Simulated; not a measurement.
**Screening candidate structures of Sc₃S₅**

Theory: DFT PBE, scalar-relativistic, plane waves, PAW. Each cell gets a short relaxation within its symmetry: 420 eV, a coarse mesh through Γ, smearing of 0.2 eV, at most 16 steps to 0.08 eV/Å and 0.8 GPa. No spin polarisation. Energies are free energies per atom, good to about 0.1 eV/atom between metallic cells, end volumes are rough, and groups of ends are read at 0.1 Å.

The candidates are structure types from databases with the species swapped, cells proposed by chemical analogy and random cells on Wyckoff sites, with guessed sizes.

```csv
#,made from,sites,V start (Å³/atom)
1,random sites (P-62m),"Sc 3f; S 4h, 1b",25.5
2,random sites (P-6m2),"Sc 3k; S 1e, 2g, 1b, 1f",25.5
3,Fe5Co3 cell (Im-3m),"Sc 6b; S 2a, 8c",21.0
4,random sites (Fmmm),"Sc 8i, 4b; S 4a, 8d, 8i",24.5
5,Ti3Al5 cell (P4/mmm),"Sc 1b, 1c, 1d; S 4i, 1a",22.7
6,random sites (I422),"Sc 2b, 4d; S 8j, 2a",24.3
7,Ti3Pd5 cell (P4/mmm),"Sc 2h, 1b; S 2g, 1a, 2h",22.6
8,random sites (R-3m),"Sc 9d; S 9e, 3b, 3a",22.6
9,random sites (P6mm),"Sc 3c; S 2b, 3c",26.8
10,random sites (P4/mmm),"Sc 1d, 2h; S 4m, 1b",25.2
11,random sites (P321),"Sc 2d, 1a; S 3f, 2d",24.9
12,random sites (Amm2),"Sc 2a, 4c; S 8f, 2b",23.9
13,random sites (P4/mmm),"Sc 1d, 1b, 1c; S 4n, 1a",24.9
14,random sites (Cmmm),"Sc 4e, 2b; S 4l, 2d, 4j",21.8
15,random sites (I-4m2),"Sc 4e, 2d; S 8h, 2b",26.8
16,random sites (F-43m),"Sc 4b, 4a, 4c; S 16e, 4d",25.4
17,Ti3Al5 cell (Pmmm),"Sc 2r, 1h; S 1c, 1a, 1f, 2s",22.7
18,Yb3Ge5 cell (P-62m),"Sc 3g; S 2c, 3f",23.4
19,random sites (P4mm),"Sc 1b, 2c; S 2c, 1b, 1b, 1a",26.0
20,proposed by analogy (R-3m),"Sc 6c, 3b; S 6c, 3a, 6c",20.6
21,random sites (Cmmm),"Sc 4i, 2d; S 8o, 2c",22.6
22,random sites (Pm-3m),"Sc 3d; S 3c, 1a, 1b",25.4
23,Li3Mg5 cell (I4/mmm),"Sc 4c, 2b; S 8f, 2a",28.9
24,Ga3Pt5 cell (Cmmm),"Sc 2a, 4j; S 2b, 4e, 4h",19.0
25,proposed by analogy (Cmcm),"Sc 8f, 4c; S 8f, 8f, 4c",20.6
26,random sites (Pm-3m),"Sc 3c; S 3d, 1a, 1b",26.5
27,proposed by analogy (C2/m),"Sc 2a, 4i; S 4i, 4i, 2b",20.6
28,random sites (P-43m),"Sc 3c; S 4e, 1b",22.2
```

Question: Rank the ends, and say which starts fall together.

Answer: The lowest end has space group Cmcm (No. 63) and 23.1 Å³/atom; only candidate 25 reaches it. The lowest start before relaxing, candidate 27, ends close behind. 2 other ends lie within 0.1 eV/atom of it, so the top isn't resolved yet.

| # | E start (eV/atom) | E end (eV/atom) | end group | V end (Å³/atom) | finished | same end as |
| --- | --- | --- | --- | --- | --- | --- |
| 25 | 0.23 | 0.00 | Cmcm | 23.1 | yes | - |
| 27 | 0.05 | 0.02 | C2/m | 22.1 | yes | - |
| 20 | 0.14 | 0.03 | R-3m | 23.3 | yes | - |
| 12 | 4.19 | 0.26 | Amm2 | 28.1 | stopped early | - |
| 15 | 2.96 | 0.29 | I-4m2 | 36.1 | yes | - |
| 7 | 0.92 | 0.32 | P4/mmm | 17.7 | yes | - |
| 28 | 0.51 | 0.33 | P-43m | 21.0 | yes | - |
| 17 | 1.31 | 0.33 | Pmmm | 18.9 | yes | - |
| 24 | 0.71 | 0.36 | Cmmm | 19.5 | yes | - |
| 21 | 4.40 | 0.49 | Cmmm | 19.3 | yes | - |
| 26 | 0.97 | 0.49 | Pm-3m | 18.6 | yes | - |
| 22 | 0.87 | 0.49 | Pm-3m | 18.6 | yes | 26 |
| 8 | 1.70 | 0.49 | R-3m | 18.5 | yes | 26 |
| 5 | 1.39 | 0.55 | P4/mmm | 17.5 | yes | - |
| 18 | 1.37 | 0.57 | P-62m | 18.0 | yes | - |
| 1 | 1.55 | 0.57 | P-62m | 21.4 | yes | - |
| 3 | 0.85 | 0.65 | Im-3m | 16.9 | yes | - |
| 23 | 1.80 | 0.65 | Im-3m | 16.9 | yes | 3 |
| 6 | 1.00 | 0.86 | I4/mmm | 20.1 | yes | - |
| 11 | 1.37 | 0.86 | P321 | 19.1 | yes | - |
| 19 | 1.17 | 0.96 | P4mm | 27.1 | yes | - |
| 9 | 2.75 | 1.00 | P6mm | 42.4 | stopped early | - |
| 4 | 7.91 | 1.08 | Fmmm | 18.7 | stopped early | - |
| 16 | 2.86 | 1.53 | F-43m | 38.9 | yes | - |
| 13 | 2.42 | 1.86 | P4/mmm | 32.8 | yes | - |
| 2 | 4.17 | 2.18 | P-6m2 | 34.4 | yes | - |
| 14 | 5.51 | 2.39 | Cmmm | 25.9 | stopped early | - |
| 10 | 7.17 | 2.75 | P4/mmm | 44.5 | yes | - |

Energies count from the lowest end; groups are read at 0.1 Å. Cells stopped early, at the step cap or the time limit, are upper bounds. Ends are matched loosely, so a merged end can be a slightly distorted copy, and ends listed apart can be strained forms of one structure.

No dispersion correction is applied, so the spacing and binding between layers, chains or molecules are poorly described (R-3m), and this can change margins and order among such cells. A magnetic state wasn't ruled out in cells without spin, among them I-4m2. The runs shown took about 33 CPU minutes on Arm Neoverse V1, a shared host. Some candidate types were left out of the draw beforehand, so a known form may be missing.
